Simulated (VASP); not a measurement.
Write the native input for VASP 6.6.1 that does the following.

```
Task                      : relaxation of the atoms
Functional                : LDA
Potentials or basis       : VASP PAW LDA potentials, release 64 (Ti_sv, Al)
Cutoff                    : 520 eV
k mesh                    : 15 × 15 × 1
Occupations               : methfessel-paxton, width 0.1 eV
Spin                      : no spin polarisation
Dipole correction         : yes
Atoms held fixed (from 0) : [0]
Further INCAR settings    : ALGO = Fast; EDIFF = 1e-06; IBRION = 2; EDIFFG = -0.02; NSW = 90
```

The structure of TiAl (an interface model) lies in POSCAR:

```
TiAl
1.0
    2.8621935680      0.0000000000      0.0000000000
   -1.4310967840      2.4787323405      0.0000000000
    0.0000000000      0.0000000000     28.2961272063
Ti Al
4 4
Selective dynamics
Direct
    0.3333333333      0.6666666667      0.2120431519  F F F
    0.6666666667      0.3333333333      0.2864006920  T T T
    0.3333333333      0.6666666667      0.3685356121  T T T
    0.6666666667      0.3333333333      0.4454687305  T T T
    0.6666666667      0.3333333333      0.5419546494  T T T
    0.3333333333      0.6666666667      0.6246738278  T T T
    0.0000000000      1.0000000000      0.7077485087  T T T
    0.6666666667      0.3333333333      0.7915152334  T T T
```

The cell was built by a generator and needn't be a form met in nature.

One way to write it, as run:

INCAR

```
SYSTEM = TiAl
ALGO = Fast ; DIPOL = 0.5 0.5 0.497
EDIFF = 1E-6 ; EDIFFG = -0.02
ENCUT = 520 ; GGA = CA
IBRION = 2 ; IDIPOL = 3
ISIF = 2 ; ISMEAR = 1
LASPH = .TRUE. ; LCHARG = .FALSE.
LDIPOL = .TRUE. ; LREAL = .FALSE.
LWAVE = .FALSE. ; NELM = 100
NSW = 90 ; PREC = Accurate
SIGMA = 0.1
```

KPOINTS

```
k-points
0
G
  15 15 1
  0 0 0
```

Potentials or basis: VASP PAW LDA potentials, release 64 (Ti_sv, Al).

The run is started by

```bash
$ cat potpaw_LDA.64/Ti_sv/POTCAR potpaw_LDA.64/Al/POTCAR > POTCAR
$ mpirun -np 1 vasp_std > vasp.out
```

Results of the run:

```yaml
Energy_gained_by_relaxing: 1.4 meV/atom
Ionic_steps: 11
Band_gap_on_the_k_mesh: none (metal or under the smearing width)
```

Run time: 58 min on 1 thread of AMD EPYC 9R45 (Zen 5), on a shared host, peak memory 0.33 GiB.
